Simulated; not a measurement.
Crystal: PdAu.

```xyz
2
Lattice="3.0511 0.0000 0.0000 -1.5256 2.6423 0.0000 0.0000 0.0000 4.5750" Properties=species:S:1:pos:R:3 pbc="T T T"
Pd    0.0000    0.0000    2.2875
Au    1.5256    0.8808    0.0000
```

The cell was built by a generator and needn't be a form met in nature.

* Program: an electronic-structure code
* Task: relaxation of cell and atoms
* Functional: HSEsol
* Potentials or basis: built-in PAW
* Cutoff: 420 eV (not typed: the program's choice for these potentials)
* k mesh: 5 × 5 × 3
* Occupations: fermi-dirac, width 0.05 eV
* Spin: no spin polarisation

At the start: volume 18.44 Å³/atom.

Task: Where does the relaxation end?

Result: It ends after 6 steps and the volume is 15.71 Å³/atom (-14.8 %); space group P-6m2 (No. 187, to 0.05 Å).

The path:
```
step  energy change (eV)  largest force (eV/Å)  volume (Å³)
   1              0.0000                0.0000        36.88
   2             -0.3281                0.0000        32.06
   3             -0.3619                0.0000        30.91
   4             -0.3668                0.0000        31.46
   5             -0.3669                0.0000        31.42
   6             -0.3604                0.0000        31.42
```

Final structure:
```cif
data_structure
_symmetry_space_group_name_H-M 'P 1'
_symmetry_Int_Tables_number 1
_cell_length_a 2.8271
_cell_length_b 2.8271
_cell_length_c 4.5388
_cell_angle_alpha 90.000
_cell_angle_beta 90.000
_cell_angle_gamma 120.000
_cell_volume 31.42
loop_
_atom_site_label
_atom_site_type_symbol
_atom_site_fract_x
_atom_site_fract_y
_atom_site_fract_z
_atom_site_occupancy
Pd1 Pd 0.00000 0.00000 0.50000 1
Au1 Au 0.66667 0.33333 0.00000 1
```

Caveat: the k mesh is coarse (spacing up to 0.48 Å⁻¹), so the values aren't converged, least of all with exact exchange; the plane-wave basis is chosen anew once the cell has moved, so the energies of steps on either side of that aren't comparable; the PAW data sets come from PBE, with cores solved anew for the run's functional, which leaves a small shift of forces and pressure.

The HSEsol cell relaxation behind this (2 atoms in its input) needed 45 s (wall time) on one NVIDIA H100 GPU, with 2 threads of AMD EPYC 7R13 (Zen 3). The host was shared with other jobs. The program was a development build.
